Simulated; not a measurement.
An input:

```yaml
crystal:
  lattice:
    - [2.7889181786, 0.0, 0.0]
    - [-1.3944590893, 2.4152739918, 0.0]
    - [0.0, 0.0, 8.986305668]
  atoms:
    - { symbol: Re, position: [0.0, 1.0, 0.0] }
    - { symbol: Re, position: [0.0, 1.0, 0.5] }
    - { symbol: Re, position: [0.3333333333, 0.6666666667, 0.25] }
    - { symbol: Re, position: [0.6666666667, 0.3333333333, 0.75] }
hamiltonian:
  xc: pbesol
  pseudopotentials:
    kind: paw
    paw:
      Re: "pseudopotentials/Re.paw"
basis:
  ecutwfc: 420
  fft_grid_basis: typed
kpoints:
  mp_grid: { grid: [15, 15, 4], shift: [0, 0, 0] }
magnetization:
  spin_polarized: false
scf:
  occupations: { method: fermi_dirac, width: 0.1 }
  lower_state_search: "off"
output:
  stress: true
```

Output

```
Warning: the record states the generating functional pbe (its physics header spells it `PBE`), which answers neither for hamiltonian.xc's functional nor for the pbesol family's — results may be inconsistent (PPs are generated against a specific XC)
Engine: dft, aarch64-unknown-linux-gnu
Pseudopotentials: kind: paw
Pseudopotential: Re, paw, valence charge 15, recommended cutoff 420 eV (normal) 
Functional definition: PBEsol
  exchange = pbesol_x
  correlation = pbesol_c
Crystal: 4 atoms, lattice volume = 60.532 Å³
Basis set: ecut = 420 eV, 1207 PW (Γ)
Bands: 36, of which v1, the nominal top of the filled ones, is band 30 counted from 1 (29 counted from 0)
Symmetry: 24 space group operations
Space group: P63/mmc (ITA 194), of the structure as read, at distance tolerance 3.9e-5 Å
k-points: 81 of 900
Non-local potential: Re, projectors of the file, l = 0: 3, l = 1: 2, l = 2: 2, l = 3: 1
PAW form: soft (Blöchl's): semilocal exchange-correlation on the pseudo side does not see the compensation charge
PAW frozen core: Re, regenerated for the run's functional, and the local potential with it (the file was generated under x = pbe(κ = 0.804, μ = 0.2195149727645171), c = pbe(β = 0.06672455060314922))
PAW one-centre angular grid: Re, 590 points (default); XC on 64 Gauss nodes
Initial density: superposition of atomic densities (neutral atoms: chi_scale 0, normalization atom), corrected by the library's trained network
Initial wavefunctions: pseudopotential atomic-orbital guess
Functional: x = pbesol(κ = 0.804, μ = 0.12345679012345678), c = pbesol(β = 0.046)
SCF iter   1: F=—  HF=-42948.933548 eV  |F-HF|=—  |Δ(HF+E_count)|=         —  Δρ=8.97e-3  dr2=3.16e-2  ethr=1.77e-3  ⟨swp⟩=4.9  Hψ=9814  notcnv=0
SCF iter   2: F=—  HF=-42948.932997 eV  |F-HF|=—  |Δ(HF+E_count)|=   5.51e-4  Δρ=4.76e-3  dr2=7.40e-3  ethr=5.26e-5  ⟨swp⟩=1.8  Hψ=3736  notcnv=0
SCF iter   3: F=—  HF=-42948.932922 eV  |F-HF|=—  |Δ(HF+E_count)|=   7.49e-5  Δρ=5.63e-4  dr2=1.21e-4  ethr=1.23e-5  ⟨swp⟩=2.2  Hψ=3814  notcnv=0
SCF iter   4: F=—  HF=-42948.932922 eV  |F-HF|=—  |Δ(HF+E_count)|=   2.56e-7  Δρ=6.26e-5  dr2=2.02e-6  ethr=2.02e-7  ⟨swp⟩=2.1  Hψ=3897  notcnv=0
SCF iter   5: F=—  HF=-42948.932920 eV  |F-HF|=—  |Δ(HF+E_count)|=   1.42e-6  Δρ=1.48e-5  dr2=1.74e-7  ethr=3.37e-9  ⟨swp⟩=2.1  Hψ=4139  notcnv=0
SCF iter   6: F=-42948.932920 eV  HF=-42948.932920 eV  |F-HF|=3.49e-9  |Δ(HF+E_count)|=   2.67e-8  Δρ=2.35e-6  dr2=5.06e-9  ethr=1.67e-10  ⟨swp⟩=4.0  Hψ=9299  notcnv=0
SCF 1 converged in 6 iterations: F = -42948.932920 eV  dr2 = 5.06e-9
SCF converged after 6 iterations
Free energy (F): -42948.932920 eV
Harris-Foulkes:  -42948.932920 eV  (|F-HF|=3.49e-9)
Internal energy: -42948.833405 eV  (E = F + TS)
E sigma→0 (E₀):  -42948.883163 eV
Entropy (-TS):   -0.099516 eV (-24.879 meV/atom)
Fermi energy:    23.141898 eV
--- Per-component energies (eV) ---
  E_band       = -339.900404
  E_kinetic    = 2158.426667
  E_local      = -3132.090589  (includes V_loc(G=0)·N_el)
  E_nonlocal   = 203.596010
  E_hartree    = 1112.602870
  E_xc         = -1602.890309
  E_vxc        = -1213.495969  (∫ρ·V_xc dr)
  E_paw        = -34123.253359  (= ΣΔE_a)
  E_vpaw       = -581.542521  (= ΣTr[D̂ρ^β])
  E_aug_tail   = -0.000301  (compensation charges beyond the density's cutoff)
  E_ewald      = -7566.157440
  E_core_change = 0.933046  (= ΣΔE_core)
  E_smearing   = -0.099516  (= −TS)
  E_closure    = 0.000000  (closes the sum)
  Σ components = -42948.932920   (vs F -42948.932920, Δ=0.00e0)
--- Stress (GPa, compression-positive) ---
      -14.018419       0.000000      -0.000000
        0.000000     -14.018419      -0.000000
       -0.000000      -0.000000     -13.894956
  P = ⅓ Tr σ = -13.9773 GPa (-139.773 kbar)
```

Time and hardware: the PBEsol equation of state behind this (4 atoms in its input) needed 3.4 s (wall time) on 2 threads of Arm Neoverse V1. The host was shared, and the program was a development build.
